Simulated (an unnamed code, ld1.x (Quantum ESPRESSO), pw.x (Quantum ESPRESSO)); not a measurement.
**Equation-of-state test of one PAW potential (Mo)**

ld1.x (Quantum ESPRESSO) 7.5 input, shortened:

```
&input
   title='Mo', zed=42., rel=1, dft='PBESOL', iswitch=3,
   config='[Kr] 4d3 5s0 5p0'
 /
 &inputp
   pseudotype=3, lpaw=.true., tm=.true., lloc=-2, rcloc=1.60,
   nlcc=.true., new_core_ps=.true., rcore=1.10,
   which_augfun='PSQ', rmatch_augfun_nc=.true.
 /
6
5S  1  0   0.00   0.00  2.30  2.55  0.0
5S  1  0   0.00  -1.45  2.30  2.55  0.0
4P  2  1   6.00   0.00  2.15  2.40  0.0
5P  3  1   0.00   0.00  2.15  2.40  0.0
4D  3  2   3.00   0.00  1.70  2.05  0.0
4D  3  2   0.00  -1.40  1.70  2.05  0.0
 &test
   configts(1)='4p6 4d3 5s0 5p0'
 /
```

Atomic tests: cutoffs needed: 25 Ry and 40 Ry (the cutoffs (Ry, on a coarse ladder) from which the occupation-weighted sum of valence levels, in a spherical-Bessel basis at the reference potential, stays within 10 and 1 mRy of its value at 400 Ry); ghost test: ghost state, extra bound levels that the all-electron valence spectrum of the same l lacks: s at -39.9 eV; a true bound ghost makes a file unfit for plane-wave use (spherical-Bessel basis up to 400 Ry, 20 bohr box); configuration tests: test run stopped at test 1 of 7 (negative rho).

Crystal test: sc Mo in pw.x 7.5, no spin, 13³ k-points, Fermi–Dirac smearing 0.01 Ry, cutoffs 50/400 Ry. The reference is all-electron LAPW (unnamed code) with the same functional, mesh and smearing; V0 and B0 come from Birch–Murnaghan fits to the pressures at five volumes. Errors are pseudo minus all-electron; Δ is the rms difference of the E(V) curves that follow from these fits, minima aligned, over ±6 % about the mean V0. Mesh and smearing are coarse, so the numbers serve the comparison and aren't converged zero-temperature values; the lattice is a test structure that the element need not adopt.

All-electron: a0 = 2.571 Å (V0 = 17.00 Å³/atom), B0 = 209.2 GPa.

**Question.** How far does the potential miss the all-electron equation of state?

**Answer.** mean pressure error (GPa): +62.47. The pressure does not cross zero within the volumes sampled, so no fit is given. The largest radius (2.55 bohr) exceeds half the bond length (2.44 bohr), so the spheres overlap, which is one possible source of error among others. This is a poor potential for the solid. Note: ghost state, extra bound levels that the all-electron valence spectrum of the same l lacks: s at -39.9 eV. A true bound ghost makes a file unfit for plane-wave use. Atomic configuration tests: test run stopped at test 1 of 7 (negative rho).

```tsv
V (Å³/atom)	P all-electron (GPa)	P pseudo (GPa)
16.318	9.41	75.42
16.748	3.29	67.43
17.177	-2.07	60.27
17.606	-6.76	53.98
18.036	-10.86	48.26
```

**Question.** At the middle volume, how do free energy and pressure move when the wave cutoff is lowered (ecutrho held at 400 Ry)?

**Answer.**

```
cutoff (Ry)  shift of F (meV/atom)  shift of P (GPa)
         22                +2769.7            -96.25
         30                 +283.7            -12.12
         40                  +20.0             +0.54
```

The run at the middle volume (84 k-points, 20 iterations) took about 25 s on one core of a shared host (Neoverse-V2, 96 threads, 742 GiB, load 40).
